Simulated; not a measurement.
LiAlH4:

```
CELL_PARAMETERS angstrom
3.32230 0.00000 0.00000
0.00000 3.32230 0.00000
0.00000 0.00000 5.77483
ATOMIC_POSITIONS crystal
Li 0.50000 0.50000 0.50000
Al 0.00000 0.00000 0.00000
H 0.00000 0.00000 0.69718
H 0.50000 0.00000 0.00000
H 0.00000 0.50000 0.00000
H 0.00000 0.00000 0.30282
```

The cell was built by a generator and needn't be a form met in nature.

```yaml
Program: an electronic-structure code
Task: relaxation of cell and atoms
Functional: LDA
Potentials_or_basis: built-in PAW
Cutoff: "420 eV (not typed: the program's choice for these potentials)"
k_mesh: 6 × 6 × 4
Occupations: fermi-dirac, width 0.05 eV
Spin: no spin polarisation
```

At the start: volume 10.62 Å³/atom.

Question: How do energy, volume and symmetry change on relaxing?

Answer: It ends after 7 steps and the volume is 10.16 Å³/atom (-4.4 %); space group P4/mmm (No. 123, to 0.05 Å).

Step by step:
| step | energy change (eV) | largest force (eV/Å) | volume (Å³) |
| --- | --- | --- | --- |
| 1 | 0.0000 | 0.0176 | 63.74 |
| 2 | -0.0129 | 0.0878 | 61.29 |
| 3 | -0.0160 | 0.0144 | 61.06 |
| 4 | -0.0163 | 0.0018 | 61.01 |
| 5 | -0.0144 | 0.0019 | 61.01 |
| 6 | -0.0144 | 0.0000 | 60.94 |
| 7 | -0.0144 | 0.0000 | 60.94 |

Final structure:
```xyz
6
Lattice="3.2772 0.0000 0.0000 0.0000 3.2772 0.0000 0.0000 0.0000 5.6747" Properties=species:S:1:pos:R:3 pbc="T T T"
Li    1.6386    1.6386    2.8373
Al    0.0000    0.0000    0.0000
H     0.0000    0.0000    3.9322
H     1.6386    0.0000    0.0000
H     0.0000    1.6386    0.0000
H     0.0000    0.0000    1.7425
```

Caveat: the plane-wave basis is chosen anew once the cell has moved, so the energies of steps on either side of that aren't comparable; the PAW data sets come from PBE, with cores solved anew for the run's functional, which leaves a small shift of forces and pressure.

Time and hardware: the LDA cell relaxation behind this (6 atoms in its input) took 6.2 s of wall time on 2 threads of AMD EPYC 7R13 (Zen 3), with a peak memory of 0.38 GiB. Launch command: `dft run input.yaml --threads 2 --pin off --max-ram 5632MiB --backend cpu --events-out ev --progress --plain --runs-dir out`. The host was shared with other jobs. The program was a development build.
